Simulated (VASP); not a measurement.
# CdO (Pm-3m) in VASP: notebook, part 2 of 3

VASP 6.6.1. The steps go on from the part before.

**4. Relaxation of cell and atoms, PBE, target pressure 112.5 GPa, at which the enthalpy is minimised**

INCAR

```
SYSTEM = CdO
ALGO = Fast
EDIFF = 1E-7
EDIFFG = -0.002
ENCUT = 520
GGA = PE
IBRION = 2
ISIF = 3
ISMEAR = 0
LASPH = .TRUE.
LCHARG = .FALSE.
LREAL = .FALSE.
LWAVE = .FALSE.
NELM = 80
NSW = 80
PREC = Accurate
PSTRESS = 1125.0
SIGMA = 1.0
```

KPOINTS

```
k-points
0
G
  14 14 14
  0 0 0
```

POSCAR

```
CdO                                     
1.0
    2.6738067429      0.0000000000      0.0000000000
    0.0000000000      2.6738067429      0.0000000000
    0.0000000000      0.0000000000      2.6738067429
  Cd              O             
     1     1
Direct
     0.0000000000000000    0.0000000000000000    0.0000000000000000
     0.5000000000000000    0.5000000000000000    0.5000000000000000
```

Potentials or basis: VASP PAW PBE potentials, release 64 (Cd, O).

Run with:

```sh
$ cat potpaw_PBE.64/Cd/POTCAR potpaw_PBE.64/O/POTCAR > POTCAR
$ mpirun -np 1 vasp_std > vasp.out
```

OUTCAR:

```text
SYSTEM = CdO
   EDIFF = 1E-7
   EDIFFG = -0.002
   ENCUT = 520
   GGA = PE
   IBRION = 2
   ISIF = 3
   ISMEAR = 0
   LASPH = .TRUE.
   LREAL = .FALSE.
   NELM = 80
   NSW = 80
   PREC = Accurate
   PSTRESS = 1125.0

 ion  position               nearest neighbor table
   1  0.000  0.000  0.000-   2 2.32   2 2.32   2 2.32   2 2.32   2 2.32   2 2.32   2 2.32   2 2.32

   2  0.500  0.500  0.500-   1 2.32   1 2.32   1 2.32   1 2.32   1 2.32   1 2.32   1 2.32   1 2.32

  LATTYP: Found a simple cubic cell.
 ALAT       =     2.6738067429

  Lattice vectors:

 A1 = (   2.6738067429,   0.0000000000,   0.0000000000)
 A2 = (   0.0000000000,   2.6738067429,   0.0000000000)
 A3 = (   0.0000000000,   0.0000000000,   2.6738067429)

Analysis of symmetry for initial positions (statically):
=====================================================================
 Subroutine PRICEL returns:
 Original cell was already a primitive cell.

 Routine SETGRP: Setting up the symmetry group for a
 simple cubic supercell.

 Subroutine GETGRP returns: Found 48 space group operations
 (whereof 48 operations were pure point group operations)
 out of a pool of 48 trial point group operations.

The static configuration has the point symmetry O_h .

Analysis of symmetry for dynamics (positions and initial velocities):
=====================================================================
 Subroutine PRICEL returns:
 Original cell was already a primitive cell.

 Routine SETGRP: Setting up the symmetry group for a
 simple cubic supercell.

 Subroutine GETGRP returns: Found 48 space group operations
 (whereof 48 operations were pure point group operations)
 out of a pool of 48 trial point group operations.

The dynamic configuration has the point symmetry O_h .

 Subroutine INISYM returns: Found 48 space group operations
 (whereof 48 operations are pure point group operations),
 and found     1 'primitive' translations

----------------------------------------------------------------------------------------

                                     Primitive cell

  volume of cell :      19.1157

  direct lattice vectors                    reciprocal lattice vectors
     2.673806743  0.000000000  0.000000000     0.373998608  0.000000000  0.000000000
     0.000000000  2.673806743  0.000000000     0.000000000  0.373998608  0.000000000
     0.000000000  0.000000000  2.673806743     0.000000000  0.000000000  0.373998608

  length of vectors
     2.673806743  2.673806743  2.673806743     0.373998608  0.373998608  0.373998608

  position of ions in fractional coordinates (direct lattice)
     0.000000000  0.000000000  0.000000000
     0.500000000  0.500000000  0.500000000

  ion indices of the primitive-cell ions
   primitive index   ion index
                 1           1
                 2           2

----------------------------------------------------------------------------------------

 KPOINTS: k-points

Automatic generation of k-mesh.
 Grid dimensions read from file:
 generate k-points for:   14   14   14

 Generating k-lattice:

  Cartesian coordinates                     Fractional coordinates (reciprocal lattice)
[... 45 lines left out ...]
   dimension x,y,z NGX =    20 NGY =   20 NGZ =   20
   dimension x,y,z NGXF=    40 NGYF=   40 NGZF=   40
   ions per type =               1   1
   NGX,Y,Z   is equivalent  to a cutoff of  12.44, 12.44, 12.44 a.u.
   NGXF,Y,Z  is equivalent  to a cutoff of  24.87, 24.87, 24.87 a.u.
 SYSTEM =  CdO
   PREC   = accura    normal or accurate (medium, high low for compatibility)
   ISTART =      0    job   : 0-new  1-cont  2-samecut
   ICHARG =      2    charge: 1-file 2-atom 10-const
   ISPIN  =      1    spin polarized calculation?
   LNONCOLLINEAR =      F non collinear calculations
   LSORBIT =      F    spin-orbit coupling
   LASPH  =      T    aspherical Exc in radial PAW
   ENCUT  =  520.0 eV  38.22 Ry    6.18 a.u.   4.97  4.97  4.97*2*pi/ulx,y,z
   NELM   =     80;   NELMIN=  2; NELMDL= -5     # of ELM steps
   EDIFF  = 0.1E-06   stopping-criterion for ELM
   LREAL  =      F    real-space projection
   EDIFFG = -.2E-02   stopping-criterion for IOM
   NSW    =     80    number of steps for IOM
   IBRION =      2    ionic relax: 0-MD 1-quasi-New 2-CG
   NFREE  =      1    steps in history (QN), initial steepest desc. (CG)
   ISIF   =      3    stress and relaxation
   ISYM   =      2    0-nonsym 1-usesym 2-fastsym
   POTIM  = 0.5000    time-step for ionic-motion
   TEBEG  =    0.0;   TEEND  =   0.0 temperature during run
   PSTRESS= 1125.0 pullay stress
   NELECT =      18.0000    total number of electrons
   NUPDOWN=      -1.0000    fix difference up-down
   EMIN   =  10.00;   EMAX   =-10.00  energy-range for DOS
   EFERMI =   0.00;   METHOD = LEGACY
   ISMEAR =     0;   SIGMA  =   1.00  broadening in eV -4-tet -1-fermi 0-gaus
   EFERMI_NEDOS =   21; number of points for ismear=-14 and -15
   IALGO  =     68    algorithm
   IMIX   =      4    mixing-type and parameters
     AMIX     =   0.40;   BMIX     =  1.00
     AMIX_MAG =   1.60;   BMIX_MAG =  1.00
  volume/ion in A,a.u.               =       9.56        64.50
  Fermi-wavevector in a.u.,A,eV,Ry     =   1.604608  3.032270 35.031835  2.574767
  Thomas-Fermi vector in A             =   2.701086
   LORBIT       =      0    0 simple, 1 ext, 2 COOP (PROOUT), +10 PAW based schemes
   GGA     = PE    functional components
   LHFCALC =     F    Hartree Fock is set to
   AEXX    =    0.0000 exact exchange contribution
   IVDW    =     0    specifies the selected vdW correction
   LEPSILON=     F    determine dielectric tensor
   LRPA    =     F    only Hartree local field effects (RPA)
 conjugate gradient relaxation of ions
 non-spin polarized calculation
 RMM-DIIS sequential band-by-band and
 Gauss-broadening in eV      SIGMA  =   1.00
  energy-cutoff  :      520.00
  volume of cell :       19.12
 maximum number of plane-waves:       536
 NGX is ok and might be reduce to    20
   NGX =  9   NGY =  9   NGZ =  9

--------------------------------------- Ionic step        1  -------------------------------------------

 number of electron      17.9999989 magnetization

 Free energy of the ion-electron system (eV)
  ---------------------------------------------------
  ext. energy  EPLUGINS =         0.00000000
  ---------------------------------------------------
  free energy    TOTEN  =        -5.84489934 eV

  energy without entropy =       -5.79493956  energy(sigma->0) =       -5.81991945

------------------------ aborting loop because EDIFF is reached ----------------------------------------

  FORCE on cell =-STRESS in cart. coord.  units (eV):
  Direction    XX          YY          ZZ          XY          YZ          ZX
  --------------------------------------------------------------------------------------
  -------------------------------------------------------------------------------------
  Total        8.9506888      8.9506888      8.9506888      0.0000000     -0.0000000      0.0000000
  in kB      750.1998902    750.1998902    750.1998902      0.0000000     -0.0000000      0.0000000
  external PRESSURE =    -374.8001098 kB  Pullay stress =    1125.0000000 kB
[... 25 lines left out ...]
--------------------------------------- Ionic step        2  -------------------------------------------

 number of electron      18.0000005 magnetization

 E-fermi :  12.1273     XC(G=0): -15.9457

 val. band max:       10.4328306709   @ k =   0.5000   0.0000   0.0000
 cond. band min:      12.5643779918   @ k =   0.0000   0.0000   0.0000
 fundamental gap:      2.1315473209
 Fermi energy:        12.1272783425

 k-point     1 :       0.0000    0.0000    0.0000
  band No.  band energies     occupation
      1     -13.4787      2.00000
      2      -2.1669      2.00000
      3      -2.1669      2.00000
      4       3.0099      2.00000
      5       3.0099      2.00000
      6       3.0099      2.00000
      7       6.7967      2.00000
      8       6.7967      2.00000
      9       6.7967      2.00000
     10      12.5644      0.53647
     11      28.4114      0.00000
     12      28.4114      0.00000
     13      35.6065      0.00000
[... 481 lines left out ...]
--------------------------------------- Ionic step        5  -------------------------------------------

 number of electron      18.0000013 magnetization

 Free energy of the ion-electron system (eV)
  ---------------------------------------------------
  ext. energy  EPLUGINS =         0.00000000
  ---------------------------------------------------
  free energy    TOTEN  =        -5.06063012 eV

  energy without entropy =       -5.02468292  energy(sigma->0) =       -5.04265652

 E-fermi :   7.3214     XC(G=0): -14.1407

 val. band max:        7.2672658670   @ k =   0.0714   0.0714   0.0000
 cond. band min:       7.6994619806   @ k =   0.0714   0.0714   0.0714
 fundamental gap:      0.4321961136
 Fermi energy:         7.3214256800

 k-point     1 :       0.0000    0.0000    0.0000
  band No.  band energies     occupation
      1     -14.0155      2.00000
      2      -3.7399      2.00000
      3      -3.7399      2.00000
      4      -0.5963      2.00000
      5      -0.5963      2.00000
      6      -0.5963      2.00000
      7       4.0335      2.00000
      8       4.0335      2.00000
      9       4.0335      2.00000
     10       6.1848      1.89205
     11      22.5185      0.00000
     12      22.5185      0.00000
     13      26.8702      0.00000
[... 401 lines left out ...]
  energy  without entropy=       -5.0246829167  energy(sigma->0) =       -5.04265652

  enthalpy is  TOTEN    =         7.4093319039 eV   P V=       12.4699620224

 reached required accuracy - stopping structural energy minimisation
```

Wall time 37 s (1 thread of Intel Xeon 6975P-C (Granite Rapids), shared host); peak memory 0.15 GiB.

Results:

| Quantity | Value |
| --- | --- |
| Free energy | -5.0606 eV |
| Relaxed volume | 8.88 Å³/atom |
| Relaxed cell | a = 2.609 Å, b = 2.609 Å, c = 2.609 Å, α = 90.00°, β = 90.00°, γ = 90.00° |
| Space group after relaxing (to 0.05 Å) | Pm-3m (No. 221) |
| Energy change on relaxing (the enthalpy is what falls) | +392.1 meV/atom |
| Ionic steps | 5 |
| Pressure after relaxing | 112.5 GPa |
| Band gap on the k mesh | none (metal or under the smearing width) |

The path:
| step | energy change (eV) | largest force (eV/Å) | pressure (GPa) | volume (Å³) |
| --- | --- | --- | --- | --- |
| 1 | 0.0000 | 0.0000 | 75.02 | 19.12 |
| 2 | 6.4933 | 0.0000 | 378.23 | 13.57 |
| 3 | 0.6868 | 0.0000 | 107.85 | 17.90 |
| 4 | 0.7598 | 0.0000 | 111.33 | 17.79 |
| 5 | 0.7843 | 0.0000 | 112.48 | 17.76 |

Final structure:
```yaml
crystal:
  lattice:
    - [2.60900, 0.00000, 0.00000]
    - [0.00000, 2.60900, 0.00000]
    - [0.00000, 0.00000, 2.60900]
  atoms:
    - { symbol: Cd, position: [0.00000, 0.00000, 0.00000] }
    - { symbol: O, position: [0.50000, 0.50000, 0.50000] }
```

Levels at points of the mesh, in eV from the Fermi level:
| k point | band 7 | band 8 | band 9 | band 10 | band 11 | band 12 |
| --- | --- | --- | --- | --- | --- | --- |
| (0.00, 0.00, 0.00) | -3.29 | -3.29 | -3.29 | -1.14 | 15.20 | 15.20 |
| (0.50, 0.00, 0.00) | -5.83 | -1.14 | -1.14 | 4.84 | 7.22 | 13.85 |
| (0.50, 0.50, 0.00) | -7.29 | -7.11 | -2.22 | 3.97 | 10.34 | 10.34 |
| (0.50, 0.50, 0.50) | -1.79 | -1.79 | -1.79 | 5.11 | 5.11 | 5.11 |

Caveat: the cell is relaxed towards a set pressure, so the enthalpy falls and the energy may rise.

**5. Relaxation of cell and atoms, PBE, target pressure 112.5 GPa, at which the enthalpy is minimised**

This run uses another cell than the first one, of 8.88 Å³/atom, 0.929 times its volume.

INCAR is that of step 4.

KPOINTS is that of step 4.

POSCAR

```
CdO                                     
1.0
    2.6090019093      0.0000000000      0.0000000000
    0.0000000000      2.6090019093      0.0000000000
    0.0000000000     -0.0000000000      2.6090019093
  Cd              O             
     1     1
Direct
     0.0000000000000000    0.0000000000000000    0.0000000000000000
     0.5000000000000000    0.5000000000000000    0.5000000000000000
```

Run with:

```sh
$ cat potpaw_PBE.64/Cd/POTCAR potpaw_PBE.64/O/POTCAR > POTCAR
$ mpirun -np 1 vasp_std > vasp.out
```

Wall time 17 s (1 thread of Intel Xeon 6975P-C (Granite Rapids), shared host); peak memory 0.14 GiB.

Results (log left out):

```
Free energy                                            : -5.0597 eV
Energy change on relaxing (the enthalpy is what falls) : -0.6 meV/atom
Ionic steps                                            : 3
Pressure after relaxing                                : 112.5 GPa
Band gap on the k mesh                                 : none (metal or under the smearing width)
```

The path:
```
step  energy change (eV)  largest force (eV/Å)  pressure (GPa)  volume (Å³)
   1              0.0000                0.0000          112.55        17.76
   2             -0.0053                0.0000          112.33        17.77
   3             -0.0012                0.0000          112.51        17.76
```

Final structure:
```
Cd O
1.0
     2.60909    0.00000    0.00000
     0.00000    2.60909    0.00000
     0.00000    0.00000    2.60909
Cd O
1 1
Direct
  0.00000 0.00000 0.00000
  0.50000 0.50000 0.50000
```

Levels at points of the mesh, in eV from the Fermi level:
| k point | band 5 | band 6 | band 7 | band 8 | band 9 | band 10 | band 11 | band 12 | band 13 |
| --- | --- | --- | --- | --- | --- | --- | --- | --- | --- |
| (0.00, 0.00, 0.00) | -7.92 | -7.92 | -3.29 | -3.29 | -3.29 | -1.14 | 15.20 | 15.20 | 19.55 |
| (0.50, 0.00, 0.00) | -9.56 | -7.81 | -5.83 | -1.14 | -1.14 | 4.84 | 7.22 | 13.85 | 16.44 |
| (0.50, 0.50, 0.00) | -8.28 | -7.29 | -7.29 | -7.11 | -2.22 | 3.97 | 10.34 | 10.34 | 16.50 |
| (0.50, 0.50, 0.50) | -7.05 | -7.05 | -1.79 | -1.79 | -1.79 | 5.11 | 5.11 | 5.11 | 13.44 |

Caveat: the cell is relaxed towards a set pressure, so the enthalpy falls and the energy may rise.

(Part 2 of 3 ends here.)
